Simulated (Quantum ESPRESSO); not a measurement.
# SrO (Fm-3m): zone-centre phonons, part 3 of 5

Which modes does SrO (Fm-3m) have at the zone centre?

Quantum ESPRESSO 7.5; DFT PBE, scalar-relativistic, plane waves, GBRV ultrasoft pseudopotentials.

So far. Step 5 (Linear response at Γ): The acoustic modes at Γ come out as far as 1.0 cm⁻¹ from zero, where they should vanish, a small numerical error; the Born charges miss their sum rule by 2.2e-4 e, which is good. Step 6 (Modes with the sum rule): The rule moves no optical mode by more than 0.1 cm⁻¹.

The database entry behind the starting cell differs from later determinations by our own check (about 0.5 % short), so it need not match the best structure at ambient conditions.

## Step 7: A frozen mode

The atoms are moved along one mode, by 0.015 Å at most in any Cartesian component, and the restoring forces give its frequency without the response code: a check of the response kernel of this functional.

Contents of frozen.in:

```
&CONTROL
  calculation = 'scf'
  prefix      = 'x'
  outdir      = './tmp'
  pseudo_dir  = './pseudo'
  tprnfor     = .true.
/
&SYSTEM
  ibrav       = 2
  celldm(1)   = 9.81917462
  nat         = 2
  ntyp        = 2
  ecutwfc     = 55.0
  ecutrho     = 440.0
  occupations = 'fixed'
  nbnd        = 10
/
&ELECTRONS
  conv_thr         = 1.0d-11
  mixing_beta      = 0.7
  electron_maxstep = 100
/
ATOMIC_SPECIES
 Sr     87.6200  Sr.upf
 O      15.9990  O.upf
ATOMIC_POSITIONS crystal
 Sr     0.500594332   0.499405668   0.500459914
 O     -0.003255154   0.003255154  -0.002518425
K_POINTS automatic
 8 8 8 0 0 0
```

Run with:

```console
OMP_NUM_THREADS=1 mpirun -n 4 pw.x -nk 4 -in frozen.in > frozen.out
```

Output:

```text
[banner, memory and clock lines left out]
Program PWSCF v.7.5

     G-vector sticks info

     bravais-lattice index     =            2
     lattice parameter (alat)  =       9.8192  a.u.
     unit-cell volume          =     236.6819 (a.u.)^3
     number of atoms/cell      =            2
     number of atomic types    =            2
     number of electrons       =        16.00
     number of Kohn-Sham states=           10
     kinetic-energy cutoff     =      55.0000  Ry
     charge density cutoff     =     440.0000  Ry
     scf convergence threshold =      1.0E-11
     mixing beta               =       0.7000
     number of iterations used =            8  plain     mixing
     Exchange-correlation= SLA  PW   PBE  PBE
                           (   1   4   3   4   0   0   0)

     celldm(1)=   9.819175  celldm(2)=   0.000000  celldm(3)=   0.000000
     celldm(4)=   0.000000  celldm(5)=   0.000000  celldm(6)=   0.000000

     crystal axes: (cart. coord. in units of alat)
               a(1) = (  -0.500000   0.000000   0.500000 )
               a(2) = (   0.000000   0.500000   0.500000 )
               a(3) = (  -0.500000   0.500000   0.000000 )

     reciprocal axes: (cart. coord. in units 2 pi/alat)
               b(1) = ( -1.000000 -1.000000  1.000000 )
               b(2) = (  1.000000  1.000000  1.000000 )
               b(3) = ( -1.000000  1.000000 -1.000000 )

     PseudoPot. # 1 for Sr read from file:
     ./pseudo/Sr.upf
     Pseudo is Ultrasoft + core correction, Zval = 10.0
     Using radial grid of  883 points,  6 beta functions with:
                l(1) =   0
                l(2) =   0
                l(3) =   1
                l(4) =   1
                l(5) =   2
                l(6) =   2
     Q(r) pseudized with  6 coefficients,  rinner =    1.400   1.400   1.400
                                                       1.400   1.400

     PseudoPot. # 2 for O  read from file:
     ./pseudo/O.upf
     Pseudo is Ultrasoft + core correction, Zval =  6.0
     Using radial grid of  737 points,  5 beta functions with:
                l(1) =   0
                l(2) =   0
                l(3) =   1
                l(4) =   1
                l(5) =   2
     Q(r) pseudized with  8 coefficients,  rinner =    0.900   0.900   0.900
                                                       0.900   0.900

     atomic species   valence    mass     pseudopotential
     Sr               10.00    87.62000     Sr( 1.00)
     O                 6.00    15.99900     O ( 1.00)

      2 Sym. Ops. (no inversion) found

   Cartesian axes

     site n.     atom                  positions (alat units)
         1        Sr     tau(   1) = (  -0.5005271   0.4999328   0.5000000  )
         2        O      tau(   2) = (   0.0028868   0.0003684   0.0000000  )

     number of k points=   150

     Number of k-points >= 100: set verbosity='high' to print them.

     Dense  grid:    36685 G-vectors     FFT dimensions: (  48,  48,  48)

     Smooth grid:    13107 G-vectors     FFT dimensions: (  36,  36,  36)

     Check: negative core charge=   -0.000001

     Initial potential from superposition of free atoms

     starting charge      15.9663, renormalised to      16.0000

     negative rho (up, down):  6.326E-02 0.000E+00
     Starting wfcs are   17 randomized atomic wfcs

     per-process dynamical memory:    42.1 Mb

     Self-consistent Calculation

     iteration #  1     ecut=    55.00 Ry     beta= 0.70
     Davidson diagonalization with overlap
     ethr =  1.00E-02,  avg # of iterations =  2.0

     negative rho (up, down):  6.406E-02 0.000E+00

     total energy              =    -102.28715220 Ry
     estimated scf accuracy    <       0.79209609 Ry

     iteration #  2     ecut=    55.00 Ry     beta= 0.70
     Davidson diagonalization with overlap
     ethr =  4.95E-03,  avg # of iterations =  4.0

     negative rho (up, down):  6.461E-02 0.000E+00

     total energy              =    -102.15856423 Ry
     estimated scf accuracy    <       2.88129966 Ry

     iteration #  3     ecut=    55.00 Ry     beta= 0.70
     Davidson diagonalization with overlap
     ethr =  4.95E-03,  avg # of iterations =  3.1

     negative rho (up, down):  7.603E-02 0.000E+00

     total energy              =    -102.71502043 Ry
     estimated scf accuracy    <       0.02174004 Ry

     iteration #  4     ecut=    55.00 Ry     beta= 0.70
     Davidson diagonalization with overlap
     ethr =  1.36E-04,  avg # of iterations =  4.5

     negative rho (up, down):  6.581E-02 0.000E+00

     total energy              =    -102.66440316 Ry
     estimated scf accuracy    <       0.20472582 Ry

     iteration #  5     ecut=    55.00 Ry     beta= 0.70
     Davidson diagonalization with overlap
     ethr =  1.36E-04,  avg # of iterations =  4.4

     negative rho (up, down):  6.618E-02 0.000E+00

     total energy              =    -102.69992409 Ry
     estimated scf accuracy    <       0.00627793 Ry

     iteration #  6     ecut=    55.00 Ry     beta= 0.70
     Davidson diagonalization with overlap
     ethr =  3.92E-05,  avg # of iterations =  2.0

     negative rho (up, down):  6.617E-02 0.000E+00

     total energy              =    -102.70096459 Ry
     estimated scf accuracy    <       0.00003132 Ry

     iteration #  7     ecut=    55.00 Ry     beta= 0.70
     Davidson diagonalization with overlap
     ethr =  1.96E-07,  avg # of iterations =  4.4

     negative rho (up, down):  6.610E-02 0.000E+00

     total energy              =    -102.70098521 Ry
     estimated scf accuracy    <       0.00008470 Ry

     iteration #  8     ecut=    55.00 Ry     beta= 0.70
     Davidson diagonalization with overlap
     ethr =  1.96E-07,  avg # of iterations =  2.0

     negative rho (up, down):  6.610E-02 0.000E+00

     total energy              =    -102.70098718 Ry
     estimated scf accuracy    <       0.00000888 Ry

     iteration #  9     ecut=    55.00 Ry     beta= 0.70
     Davidson diagonalization with overlap
     ethr =  5.55E-08,  avg # of iterations =  2.5

     negative rho (up, down):  6.610E-02 0.000E+00

     total energy              =    -102.70098943 Ry
     estimated scf accuracy    <       0.00000011 Ry

     iteration # 10     ecut=    55.00 Ry     beta= 0.70
     Davidson diagonalization with overlap
     ethr =  7.18E-10,  avg # of iterations =  3.9

     negative rho (up, down):  6.610E-02 0.000E+00

     total energy              =    -102.70098951 Ry
     estimated scf accuracy    <       0.00000035 Ry

     iteration # 11     ecut=    55.00 Ry     beta= 0.70
     Davidson diagonalization with overlap
     ethr =  7.18E-10,  avg # of iterations =  1.0

     negative rho (up, down):  6.610E-02 0.000E+00

     total energy              =    -102.70098939 Ry
     estimated scf accuracy    <       0.00000029 Ry

     iteration # 12     ecut=    55.00 Ry     beta= 0.70
     Davidson diagonalization with overlap
     ethr =  7.18E-10,  avg # of iterations =  2.5

     negative rho (up, down):  6.610E-02 0.000E+00

     total energy              =    -102.70098945 Ry
     estimated scf accuracy    <          3.4E-09 Ry

     iteration # 13     ecut=    55.00 Ry     beta= 0.70
     Davidson diagonalization with overlap
     ethr =  2.10E-11,  avg # of iterations =  4.0

     negative rho (up, down):  6.610E-02 0.000E+00

     total energy              =    -102.70098944 Ry
     estimated scf accuracy    <       0.00000002 Ry

     iteration # 14     ecut=    55.00 Ry     beta= 0.70
     Davidson diagonalization with overlap
     ethr =  2.10E-11,  avg # of iterations =  4.9

     negative rho (up, down):  6.610E-02 0.000E+00

     total energy              =    -102.70098945 Ry
     estimated scf accuracy    <       0.00000003 Ry

     iteration # 15     ecut=    55.00 Ry     beta= 0.70
     Davidson diagonalization with overlap
     ethr =  2.10E-11,  avg # of iterations =  3.8

     negative rho (up, down):  6.610E-02 0.000E+00

     total energy              =    -102.70098945 Ry
     estimated scf accuracy    <          6.0E-10 Ry

     iteration # 16     ecut=    55.00 Ry     beta= 0.70
     Davidson diagonalization with overlap
     ethr =  3.75E-12,  avg # of iterations =  2.0

     negative rho (up, down):  6.610E-02 0.000E+00

     total energy              =    -102.70098945 Ry
     estimated scf accuracy    <          5.3E-11 Ry

     iteration # 17     ecut=    55.00 Ry     beta= 0.70
     Davidson diagonalization with overlap
     ethr =  3.29E-13,  avg # of iterations =  2.2

     negative rho (up, down):  6.610E-02 0.000E+00

     total energy              =    -102.70098945 Ry
     estimated scf accuracy    <          2.6E-11 Ry

     iteration # 18     ecut=    55.00 Ry     beta= 0.70
     Davidson diagonalization with overlap
     ethr =  1.63E-13,  avg # of iterations =  1.0

     negative rho (up, down):  6.610E-02 0.000E+00

     total energy              =    -102.70098945 Ry
     estimated scf accuracy    <          2.8E-11 Ry

     iteration # 19     ecut=    55.00 Ry     beta= 0.70
     Davidson diagonalization with overlap
     ethr =  1.63E-13,  avg # of iterations =  2.0

     negative rho (up, down):  6.610E-02 0.000E+00

     End of self-consistent calculation

     Number of k-points >= 100: set verbosity='high' to print the bands.

     highest occupied, lowest unoccupied level (ev):     7.7094   11.0451

!    total energy              =    -102.70098945 Ry
     estimated scf accuracy    <          2.5E-12 Ry

     The total energy is the sum of the following terms:
     one-electron contribution =     -17.30202208 Ry
     hartree contribution      =      17.13984464 Ry
     xc contribution           =     -25.72000509 Ry
     ewald contribution        =     -76.81880691 Ry

     convergence has been achieved in  19 iterations

     negative rho (up, down):  6.610E-02 0.000E+00

     Forces acting on atoms (cartesian axes, Ry/au):

     atom    1 type  1   force =     0.00124149    0.00015788    0.00000000
     atom    2 type  2   force =    -0.00124149   -0.00015788    0.00000000

     Total force =     0.001770     Total SCF correction =     0.000000

     XML data file, charge density, pseudopotentials, collected wavefunctions
```

The job ended after 28 s (4 MPI ranks of Arm Neoverse V1, shared host).

Numbers from this step:

* gap on the k-mesh: 3.336 eV
* frequency from the forces: 190.2 cm⁻¹
* frequency from linear response: 189.9 cm⁻¹

The forces give 190.2 cm⁻¹ against 189.9 cm⁻¹ from linear response after the sum rule.

## Step 8: The LO-TO splitting (1 0 0)

A longitudinal polar mode sets up a macroscopic field that stiffens it; the term hangs on the direction from which q goes to zero.

Contents of dynmat.in:

```
&INPUT
  fildyn = 'g.dyn'
  asr    = 'simple'
  fileig = 'dynmat.eig'
  q(1)   = 1.0
  q(2)   = 0.0
  q(3)   = 0.0
/
```

Run with:

```console
dynmat.x -in dynmat.in > dynmat.out
```

Output:

```text
[banner, memory and clock lines left out]
Program DYNMAT v.7.5

     Reading Dynamical Matrix from file g.dyn
     ...Force constants read
     ...epsilon and Z* read

     Polarizability (A^3 units)
     multiply by 0.519175 for Clausius-Mossotti correction
         7.754501   -0.000000    0.000000
         0.000000    7.754501   -0.000000
         0.000000    0.000000    7.754501

     IR activities are in (D/A)^2/amu units

# mode   [cm-1]    [THz]      IR
    1     -0.00   -0.0000    0.0000
    2      0.00    0.0000    0.0000
    3      0.00    0.0000    0.0000
    4    189.92    5.6937   10.1197
    5    189.92    5.6937   10.1197
    6    446.03   13.3716   10.1197
```

The job ended after 0.47 s (1 thread).

Read from the output:

| Quantity | Value |
| --- | --- |
| highest mode moved by the LO-TO term | 446.0 cm⁻¹ |

Zone-centre frequencies as printed; negative means imaginary. Modes:

```tsv
mode	frequency (cm⁻¹)
1	0
2	0
3	0
4	189.9
5	189.9
6	446
```

The field moves one mode, from 190 to 446 cm⁻¹; the others stay.

## Step 9: Ground state, volume × 0.94

Bonds stiffen under compression, so frequencies follow the volume; the atoms are not relaxed anew.

Contents of scf.in:

```
&CONTROL
  calculation = 'scf'
  prefix      = 'x'
  outdir      = './tmp'
  pseudo_dir  = './pseudo'
  tprnfor     = .true.
  tstress     = .true.
/
&SYSTEM
  ibrav       = 2
  celldm(1)   = 9.61872705
  nat         = 2
  ntyp        = 2
  ecutwfc     = 55.0
  ecutrho     = 440.0
  occupations = 'fixed'
  nbnd        = 10
/
&ELECTRONS
  conv_thr         = 1.0d-12
  mixing_beta      = 0.7
  electron_maxstep = 100
/
ATOMIC_SPECIES
 Sr     87.6200  Sr.upf
 O      15.9990  O.upf
ATOMIC_POSITIONS crystal
 Sr     0.500000000   0.500000000   0.500000000
 O      0.000000000   0.000000000   0.000000000
K_POINTS automatic
 8 8 8 0 0 0
```

Run with:

```console
OMP_NUM_THREADS=1 mpirun -n 4 pw.x -nk 4 -in scf.in > scf.out
```

Output:

```text
[banners, grids, parts of the stress and lines that vanish by symmetry left out]
[banner, memory and clock lines left out]
Program PWSCF v.7.5

[...]
kinetic-energy cutoff     =      55.0000  Ry
     charge density cutoff     =     440.0000  Ry
     scf convergence threshold =      1.0E-12
[...]
Exchange-correlation= SLA  PW   PBE  PBE
                           (   1   4   3   4   0   0   0)
[...]
48 Sym. Ops., with inversion, found
[...]
number of k points=    29
[...]
End of self-consistent calculation
[...]
highest occupied, lowest unoccupied level (ev):     8.3955   11.7014
!    total energy              =    -102.69825053 Ry
[...]
convergence has been achieved in  22 iterations
[...]
atom    1 type  1   force =     0.00000000    0.00000000    0.00000000
     atom    2 type  2   force =     0.00000000    0.00000000    0.00000000
     Total force =     0.000000     Total SCF correction =     0.000000
[...]
total   stress  (Ry/bohr**3)                   (kbar)     P=       59.33
[...]
XML data file, charge density, pseudopotentials, collected wavefunctions
```

Wall time 8.9 s (4 MPI ranks).

Numbers from this step:

- volume per atom: 16.48 Å³
- pressure: 5.933 GPa
- gap on the k-mesh: 3.306 eV

[end of part 3 of 5]

[Host names and launcher messages were left out of these logs when they were recorded.]

[Logs are printed without paths, hosts, clocks, repeated set-up lines and the standing remarks that a program may print on its own settings, such as how far it seeks lower states.]

[Hosts, paths, dates, database ids (printed as entryN), source tags and the programs' standing remarks are cut or masked in the printed files.]
